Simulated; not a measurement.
Method: DFT PBE, scalar-relativistic, plane waves, PAW. All cells share a 420 eV cutoff and Γ-centred k meshes spaced at most about 0.3 Å⁻¹ (about 0.25 or finer for metals, 2π included). No spin polarisation.

All energies are static (0 K, no zero-point motion).

Compare these two cells of Sc2GaP3, each relaxed at this level.

A.

```
Sc Ga P
1.0
     3.70881    0.00000    0.00000
     0.00000    3.70881    0.00000
     0.00000    0.00000    7.64753
Sc Ga P
2 1 3
Cartesian
  1.8544 0.0000 5.2338
  0.0000 1.8544 2.4137
  1.8544 1.8544 0.0000
  1.8544 0.0000 2.5569
  0.0000 1.8544 5.0907
  0.0000 0.0000 0.0000
```

B.

```
Sc Ga P
1.0
     5.78238    0.00000    0.00000
    -2.89119    5.00769    0.00000
     0.00000    0.00000    3.98847
Sc Ga P
2 1 3
Direct
  0.33333 0.66667 0.00000
  0.66667 0.33333 0.00000
  0.00000 0.00000 0.00000
  0.50000 0.00000 0.50000
  0.00000 0.50000 0.50000
  0.50000 0.50000 0.50000
```

Question: Which form is favoured at zero pressure, and by what margin per atom?

Answer: A is lower, by 158 meV/atom. A has space group P-4m2 (No. 115), 17.5 Å³/atom and no gap on its mesh; B has space group P6/mmm (No. 191), 19.2 Å³/atom and no gap. Counting P atoms around Ga and Sc (those within 1.25 times the shortest such distance or 1.15 times the sum of covalent radii; a plus sign parts nearer from farther groups; the shortest distance is added where it is long for a bond), A has Sc 5+2, Ga 4+4 and B has Sc 6, Ga 12 from 3.5 Å. The denser one is the lower, and pressure would at first widen the difference. Both come from invented guesses.

Cells relaxed within their symmetry can be saddle points.
